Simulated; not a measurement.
Computed with DFT PBE, scalar-relativistic, plane waves, PAW. Settings: cutoff 420 eV, Γ-centred meshes spaced at most about 0.3 Å⁻¹, and about 0.25 Å⁻¹ or finer for metals (2π included), Gaussian smearing. No spin polarisation.

Each guess is relaxed in cell and atoms at zero pressure, on a coarse mesh first where it starts far from rest and then on a converged one. The steps can't lower the symmetry of the start, but it can rise. Energies are static (0 K, no zero-point motion).

Two unrelaxed guesses for HfB2W3:

Guess 1.

```yaml
crystal:
  lattice:
    - [4.14883, 0.00000, 0.00000]
    - [-2.07442, 3.59299, 0.00000]
    - [0.00000, 0.00000, 6.53992]
  atoms:
    - { symbol: Hf, position: [0.00000, 0.00000, 0.00000] }
    - { symbol: B, position: [0.66667, 0.33333, 0.24834] }
    - { symbol: B, position: [0.33333, 0.66667, 0.75166] }
    - { symbol: W, position: [0.00000, 0.00000, 0.50000] }
    - { symbol: W, position: [0.66667, 0.33333, 0.64932] }
    - { symbol: W, position: [0.33333, 0.66667, 0.35068] }
```

Guess 2.

```yaml
crystal:
  lattice:
    - [5.49601, 0.00000, 0.00000]
    - [-2.74801, 4.75968, 0.00000]
    - [0.00000, 0.00000, 3.14837]
  atoms:
    - { symbol: Hf, position: [0.00000, 0.00000, 0.00000] }
    - { symbol: B, position: [0.33333, 0.66667, 0.00000] }
    - { symbol: B, position: [0.66667, 0.33333, 0.00000] }
    - { symbol: W, position: [0.50000, 0.00000, 0.50000] }
    - { symbol: W, position: [0.50000, 0.50000, 0.50000] }
    - { symbol: W, position: [0.00000, 0.50000, 0.50000] }
```

Problem. Do they relax into the same structure? If not, which is lower?

Solution. No. Guess 2 ends lower, by 0.41 eV/atom. Guess 1: P-3m1 at 16.2 Å³/atom → P-3m1 at 14.3 Å³/atom; Guess 2: P6/mmm at 13.7 Å³/atom → P6/mmm at 14.2 Å³/atom. Counting B atoms around Hf and W (those within 1.25 times the shortest such distance or 1.15 times the sum of covalent radii; the shortest distance is added where it is long for a bond; a slash parts the counts of unlike sites), the end of guess 1 has Hf 6, W 4/6 and the end of guess 2 has Hf 6 from 3.1 Å, W 4. End of guess 1. Conventional cell: a = 4.106 Å, c = 5.861 Å. Around Hf lie 6 B at 2.83 Å and 8 W at 2.93–3.05 Å; B has 4 W at 2.40 Å, 3 W at 2.75 Å and 3 Hf at 2.83 Å; W on a site of symmetry -3m is surrounded by 6 W at 2.58 Å, 6 B at 2.75 Å and 2 Hf at 2.93 Å; 1 more site not described. End of guess 2. Conventional cell: a = 5.402 Å, c = 3.367 Å. Hf has 6 B at 3.12 Å, 12 W at 3.18 Å and 2 Hf at 3.37 Å; B has 6 W at 2.29 Å, 3 Hf at 3.12 Å and 3 B at 3.12 Å; W is surrounded by 4 B at 2.29 Å, 4 W at 2.70 Å, 4 Hf at 3.18 Å and 2 W at 3.37 Å.

Ends held by symmetry can be saddle points. Spin–orbit coupling, which can matter for Hf and W, is left out.
